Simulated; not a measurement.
# MnSe: relaxation of cell and atoms

These are results of DFT, PBE, PAW with the program's default frozen-core files, scalar-relativistic, not measurements.

Command: `dft run input.yaml --threads 1 --pin off --max-ram 3072MiB --backend cpu --events-out ev --progress --plain --runs-dir out` The run took about 100 s on 1 thread of a shared machine.

```yaml
crystal:
  lattice:
    - [0.0, 2.7958717515, 2.7958717515]
    - [2.7958717515, 0.0, 2.7958717515]
    - [2.7958717515, 2.7958717515, 0.0]
  atoms:
    - { symbol: Mn, position: [0.0, 0.0, 0.0], spin: 4.0 }
    - { symbol: Se, position: [0.25, 0.25, 0.25] }
magnetization:
  spin_polarized: true
kpoints:
  mp_grid: { grid: [11, 11, 11] }
scf:
  occupations: { method: fermi_dirac, width: 0.05 }
hamiltonian:
  xc: pbe
  pseudopotentials: { kind: paw }
output:
  forces: true
  stress: true
relax:
  f_tol: 0.005
  max_steps: 80
  cell: {}
```

The run is spin-polarised from parallel moments and ends with 4.98 μB in the cell; other orders may lie lower.

The cell is built from the zincblende type as a first guess.

The cutoff is 420 eV; energies and pressures of the walk include the program's estimate of the Pulay term.

Each frame lists the cell vectors (Å), then Cartesian positions (Å); symmetry keeps all forces zero. Free energies count from the first step, -9368.3672 eV.

The walk took 7 evaluations in all; steps that aren't listed are left out.

Step 1: E = 0.0 meV, P = 8.53 GPa

```
cell 0.0000 2.7959 2.7959 2.7959 0.0000 2.7959 2.7959 2.7959 0.0000
Mn    0.0000    0.0000    0.0000
Se    1.3979    1.3979    1.3979
```

Step 2: E = -157.2 meV, P = 4.25 GPa

```
cell 0.0000 2.8798 2.8798 2.8798 0.0000 2.8798 2.8798 2.8798 0.0000
Mn    0.0000    0.0000    0.0000
Se    1.4399    1.4399    1.4399
```

Step 3: E = -212.6 meV, P = -0.43 GPa

```
cell 0.0000 2.9736 2.9736 2.9736 0.0000 2.9736 2.9736 2.9736 0.0000
Mn    0.0000    0.0000    0.0000
Se    1.4868    1.4868    1.4868
```

Question: How does the relaxation end?

Answer: It converges, with a = 5.932 Å, b = 5.932 Å, c = 5.932 Å, α = 90.00°, β = 90.00°, γ = 90.00° (conventional cell, space group F-43m). The last solve (on a basis chosen afresh for the final cell, so its energy is not quite comparable) gives E = -215.5 meV, P = 0.00 GPa:
```
cell 0.0000 2.9658 2.9658 2.9658 0.0000 2.9658 2.9658 2.9658 0.0000
Mn    0.0000    0.0000    0.0000
Se    1.4829    1.4829    1.4829
```
